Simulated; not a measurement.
Tubes are rolled from the relaxed InSb monolayer (P3m1, bond 2.81 Å, gap on the mesh 0.69 eV), with In inside where it is buckled; atoms and period are relaxed, and energies count from the flat sheet.

The calculation used DFT PBE, scalar-relativistic, plane waves, PAW.

Cutoff 420 eV, Gaussian smearing of 0.05 eV, energies at zero smearing, symmetry of each start kept, no spin polarisation.

```tsv
start	atoms	k mesh	excess energy (meV/atom)	period (Å)	mean diameter (Å)	gap on the mesh (eV)	highest filled level or Fermi level under vacuum (eV)
(5,5)	20	1×1×10	-77.0	4.605	13.10	0.84	4.84
(4,0)	16	1×1×6	-93.6	7.614	6.45	0.90	5.01
```

Spin-orbit coupling is left out, which matters for the bands of heavy elements.

Run times: 3 timed runs behind this (PBE cell relaxation; inputs of 2 to 20 atoms) needed 5.6 to 93 s of wall time each, on 4 threads of AMD EPYC 9R45 (Zen 5) or Arm Neoverse V1. The hosts were shared, and the program was a development build.
